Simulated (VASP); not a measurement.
Here is a VASP 6.6.1 calculation.

Contents of POSCAR:

```
AlP                                     
1.0
    3.8492788677      0.0000000000      0.0000000000
    0.0000000000      5.4437023800      0.0000000000
    0.0000000000      0.0000000000      3.9208335400
  Al              P             
     2     2
Direct
     0.0000000000000000    0.0014813473004399    1.0000000000000000
     0.5000000000000000    0.5014813473004399    0.5000000000000000
     0.0000000000000000    0.2485186526995601    0.5000000000000000
     0.5000000000000000    0.7485186526995601    0.0000000000000000
```

File INCAR.step1:

```
ALGO = Normal ; EDIFF = 1E-5
ENCUT = 520 ; GGA = PE
ISIF = 2 ; ISMEAR = 0
KPAR = 4 ; LASPH = T
LCHARG = F ; LREAL = F
LWAVE = T ; NELM = 100
PREC = Accurate ; SIGMA = 0.02
```

Contents of INCAR.step2:

```
ALGO = Normal ; EDIFF = 1E-6
ENCUT = 520 ; GGA = PE
HFSCREEN = 0.2 ; ISIF = 2
ISMEAR = 0 ; ISTART = 1
KPAR = 4 ; LASPH = T
LCHARG = F ; LHFCALC = T
LREAL = F ; LWAVE = F
NELM = 100 ; PREC = Accurate
PRECFOCK = Fast ; SIGMA = 0.02
```

The input KPOINTS:

```
k-points
0
Gamma
  5 4 5
```

The input KPOINTS_OPT:

```
path GXSYGZURTZ,YT,UX,SR
8
line-mode
reciprocal
 0.0000000000  0.0000000000  0.0000000000  G
-0.5000000000  0.0000000000  0.0000000000  X

-0.5000000000  0.0000000000  0.0000000000  X
-0.5000000000  0.0000000000 -0.5000000000  S

-0.5000000000  0.0000000000 -0.5000000000  S
 0.0000000000  0.0000000000 -0.5000000000  Y

 0.0000000000  0.0000000000 -0.5000000000  Y
 0.0000000000  0.0000000000  0.0000000000  G

 0.0000000000  0.0000000000  0.0000000000  G
 0.0000000000 -0.5000000000  0.0000000000  Z

 0.0000000000 -0.5000000000  0.0000000000  Z
-0.5000000000 -0.5000000000  0.0000000000  U

-0.5000000000 -0.5000000000  0.0000000000  U
-0.5000000000 -0.5000000000 -0.5000000000  R

-0.5000000000 -0.5000000000 -0.5000000000  R
 0.0000000000 -0.5000000000 -0.5000000000  T

 0.0000000000 -0.5000000000 -0.5000000000  T
 0.0000000000 -0.5000000000  0.0000000000  Z

 0.0000000000  0.0000000000 -0.5000000000  Y
 0.0000000000 -0.5000000000 -0.5000000000  T

-0.5000000000 -0.5000000000  0.0000000000  U
-0.5000000000  0.0000000000  0.0000000000  X

-0.5000000000  0.0000000000 -0.5000000000  S
-0.5000000000 -0.5000000000 -0.5000000000  R
```

Potentials or basis: VASP PAW PBE potentials, release 64 (Al, P).

The run is started by

```sh
$ cat potpaw_PBE.64/Al/POTCAR potpaw_PBE.64/P/POTCAR > POTCAR
$ cp INCAR.step1 INCAR
$ mpirun -np 4 vasp_std > vasp.out
$ cp INCAR.step2 INCAR
$ mpirun -np 4 vasp_std > vasp.out
```

Question: Predict the band gap on the k mesh.

Answer: 2.19 eV.

Question: Estimate the band gap along the path.

Answer: 2.19 eV.

Stress tensor (GPa, compression positive):
```
 0.73  0.00  0.00
 0.00 -0.05  0.00
 0.00  0.00 -1.61
```

Caveat: the PAW data sets were made with another functional, which shifts forces and pressure a little.

The HSE06 band structure behind this (4 atoms in its input) needed 5.6 min (wall time) on 4 MPI ranks of Intel Xeon 6975P-C (Granite Rapids). The host was shared with other jobs, which can slow a run.
